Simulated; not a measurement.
## What a change of settings does to a run on NbAs

The structure comes from a relaxation in the same program, started in the rocksalt type. Whether it is a known phase or the ground state wasn't checked. The listed cell was then made from it by scaling, straining or moving an atom.

First run: DFT, PBE, all-electron LAPW, scalar-relativistic.

Command: `dft run input.yaml --threads 1 --pin off --max-ram 2048MiB --backend cpu --events-out ev --progress --plain --runs-dir out` The run took 37 s on 1 thread of Arm Neoverse N1 (shared host).

```yaml
crystal:
  lattice:
    - [0.0, 2.5842153857, 2.5842153857]
    - [2.5842153857, 0.0, 2.5842153857]
    - [2.5842153857, 2.5842153857, 0.0]
  atoms:
    - { symbol: Nb, position: [0.0, 0.0, 0.0] }
    - { symbol: As, position: [0.5, 0.5, 0.5] }
kpoints:
  mp_grid: { grid: [11, 11, 11] }
scf:
  occupations: { method: fermi_dirac, width: 0.05 }
hamiltonian:
  xc: pbe
  pseudopotentials: { kind: all_electron, lapw: { basis_error: 0.00025 } }
output:
  forces: true
  stress: true
  eigenvalues: true
```

Result: converged; pressure 10.07 GPa; no gap on the k mesh; 9 SCF iterations.

The input is then changed:

```diff
@@ -10,5 +10,5 @@
   mp_grid: { grid: [11, 11, 11] }
 scf:
-  occupations: { method: fermi_dirac, width: 0.05 }
+  occupations: { method: gaussian, width: 0.3 }
 hamiltonian:
   xc: pbe
```

Question: What does the second run give?

Answer: It converged; energy at zero smearing -4.0 meV/atom from the first run; pressure 10.20 GPa; no gap on the k mesh; 9 SCF iterations.
